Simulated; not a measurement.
The calculation used DFT PBE, scalar-relativistic, plane waves, PAW. All cells share a 420 eV cutoff and Γ-centred k meshes spaced at most about 0.3 Å⁻¹ (about 0.25 or finer for metals, 2π included). No spin polarisation.

These are static total energies at zero pressure.

Two relaxed structures of Zn3BiO:

A.

Space group Cmmm (No. 65). a = 4.722 Å, b = 10.766 Å, c = 4.694 Å, α = 90.00°, β = 90.00°, γ = 90.00°
```csv
atom,site,symmetry,x,y,z
Zn,2d,mmm,0.0000,0.0000,0.5000
Zn,4e,..2/m,0.2500,0.2500,0.0000
Bi,2b,mmm,0.5000,0.0000,0.0000
O,2c,mmm,0.5000,0.0000,0.5000
```

B.

Space group P-62m (No. 189). a = 4.976 Å, b = 4.976 Å, c = 4.962 Å, α = 90.00°, β = 90.00°, γ = 120.00°
| atom | site | symmetry | x | y | z |
| --- | --- | --- | --- | --- | --- |
| Zn | 3f | m2m | 0.4117 | 0.0000 | 0.0000 |
| Bi | 1b | -62m | 0.0000 | 0.0000 | 0.5000 |
| O | 1a | -62m | 0.0000 | 0.0000 | 0.0000 |

Problem. Which form is favoured at zero pressure, and by what margin per atom?

Solution. B is lower, by 203 meV/atom. A has space group Cmmm (No. 65), 23.9 Å³/atom and no gap on its mesh; B has space group P-62m (No. 189), 21.3 Å³/atom and no gap. Counting Bi or Zn atoms around O (for each partner element, those within 1.25 times its shortest distance or 1.15 times the sum of covalent radii, where it is the nearest in units of that sum or under 1.3; a plus sign parts groups by distance over the sum of covalent radii), A has O 2+2 and B has O 5. The denser one is the lower, and pressure would at first widen the difference. In A, Zn on a site of symmetry mmm has 2 O at 2.36 Å, 4 Bi at 3.33 Å and 8 Zn at 3.76 Å; Bi is surrounded by 2 O at 2.35 Å, 4 Zn at 2.94 Å and 4 Zn at 3.33 Å; O has 2 Bi at 2.35 Å and 2 Zn at 2.36 Å; 1 more site not described. In B, around Zn lie 1 O at 2.05 Å and 4 Zn at 2.60 Å; Bi is surrounded by 2 O at 2.48 Å and 6 Zn at 3.22 Å; around O lie 3 Zn at 2.05 Å and 2 Bi at 2.48 Å. Both come from invented guesses. The lowest form computed isn't among them: it has the antiperovskite type, space group Pm-3m (No. 221), 17.3 Å³/atom and lies 73 meV/atom below the best shown.

These runs have no spin–orbit coupling, which can matter for Bi. Cells relaxed within their symmetry can be saddle points. Some structure types and database cells were kept out of the candidates from the start, so a known form may be missing.
